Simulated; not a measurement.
Start of a relaxation of HfAl₅N₆:

```
Hf Al N
1.0
     3.34960    0.00000    0.00000
    -1.67480    2.90084    0.00000
     0.00000    0.00000   16.40962
Hf Al N
1 5 6
Cartesian
  0.0000 0.0000 0.0000
  0.0000 1.9339 13.6747
  1.6748 0.9669 10.9397
  0.0000 0.0000 8.2048
  0.0000 1.9339 5.4699
  1.6748 0.9669 2.7349
  0.0000 0.0000 12.3072
  0.0000 1.9339 9.5723
  1.6748 0.9669 6.8373
  0.0000 0.0000 4.1024
  0.0000 1.9339 1.3675
  1.6748 0.9669 15.0421
```

Theory: DFT PBE, scalar-relativistic, plane waves, PAW. Cutoff 420 eV, Gaussian smearing, Γ-centred meshes. Cell and atoms relax first on a coarse mesh and then on a finer one. In between, the cell is made exact in the group found at 0.06 Å. In metals the finer mesh still leaves noise of several meV/atom or more. The steps can't lower the symmetry of their start. No spin polarisation.

A guess keeps its type if space group and coordination stay and the shape of the cell changes little (axis ratios within about 15 %, angles within 6°); the volume may change.

Q: Will the relaxed cell still be of the starting type?

A: It keeps its type. The symmetry stays P-3m1 (No. 164). The volume per atom shrinks by 31.9 %, from 13.3 to 9.0 Å³. The shortest distance goes from 2.37 Å (Al–N and Hf–N) to 2.03 Å (Al–N). The ratio c/a of the conventional cell changes by a factor of 1.02. Counting neighbours within 15 % of an atom's shortest distance, the start has Al 6, Hf 6, N 6 and the end Al 6, Hf 6, N 6.

Formation energies are uncorrected and refer to the elements' standard structures at the same level (N₂ as a molecule).

Q: At what energy does it end?

A: −1.19 eV/atom. It lies below the elements, which doesn't yet make it stable against other compounds or structures.

The last run used a 12×12×4 mesh (in the run's order of axes) for its 12-atom cell and Gaussian smearing of 0.10 eV. Spin–orbit coupling, which can matter for Hf, is left out. Symmetry constrained the relaxation, so the result can be a saddle point.

Wall-clock times with 12 atoms in the input, where recorded: PBE single point, 7.1 s; PBE cell relaxation (3 runs), 20 s to 3.4 min each. They ran on one thread of Intel Xeon at 2.5 GHz (Skylake/Cascade Lake). Launch command: `dft run input.yaml --threads 1 --pin off --max-ram 2560MiB --backend cpu --events-out ev --progress --plain --runs-dir out`. Each time covers all that its run computed. The hosts were shared, so the times are rough. The program was a development build.
